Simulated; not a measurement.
**GaAsO4 — ¹⁷O NMR of the central transition**

Cell: a refined structure from the COD, ions relaxed with PBE at fixed cell.

Space group P3_121 (No. 152); a = 5.0110, c = 11.3880 Å, γ = 120.00°.

| site | Wyckoff | site symmetry | x | y | z |
| --- | --- | --- | --- | --- | --- |
| Ga | 3a | .2. | 0.4475 | 0.0000 | 0.3333 |
| As | 3b | .2. | 0.4464 | 0.0000 | 0.8333 |
| O7 | 6c | 1 | 0.3929 | 0.3218 | 0.3806 |
| O13 | 6c | 1 | 0.3920 | 0.2989 | 0.8697 |

One atom of each set is listed.

Level of theory: DFT, r2SCAN, plane waves and PAW, scalar-relativistic, 500 eV cutoff, Γ-centred 5×5×2 k-points, Fermi–Dirac smearing 0.02 eV.

¹⁷O has I = 5/2 and Q = -25.58 mb (Pyykkö 2018); at 35.2 T its Larmor frequency is ν₀ = 203.3 MHz. Only the quadrupole interaction is simulated: positions count from each site's isotropic chemical shift, and J coupling is left out, as are shift anisotropy and dipolar coupling, which fast spinning averages.

(1) Give C_Q, η, the quadrupolar product P_Q = |C_Q|(1 + η²/3)^½, the second-order isotropic shift and the breadth of the pattern (fast magic-angle spinning) for each O site.

Results:

(1) 

```
site                                 first shell  C_Q (MHz)     η  P_Q (MHz)  δ_QIS (ppm)  breadth (kHz)
  O7  1 As at 1.71 Å, 1 Ga at 1.85 Å, angle 127°      -8.68  0.56       9.12        -12.1           5.70
 O13  1 As at 1.70 Å, 1 Ga at 1.86 Å, angle 126°      -8.73  0.48       9.06        -11.9           5.62
```

δ_QIS = −(ν_Q²/30ν₀²)[I(I+1) − 3/4](1 + η²/3) × 10⁶ ppm with ν_Q = 3|C_Q|/[2I(2I−1)]; it falls as 1/B₀² in ppm, and the breadth as 1/B₀ in kHz.

At O7 and O13 V_zz points along the shorter of its two bonds, to As (within 12°) in each case.

The largest force is 0.6 eV/Å, so the atoms aren't at the calculated equilibrium and relaxing them would move these values.

Hardware: 1 thread of Arm Neoverse V1 (aarch64; 8 cores open to the job, memory cap 2.5 GiB, no GPU), a shared host with a load of 0.7 a core. Wall time 78 s, CPU time 78 s, peak memory 1.1 GiB.
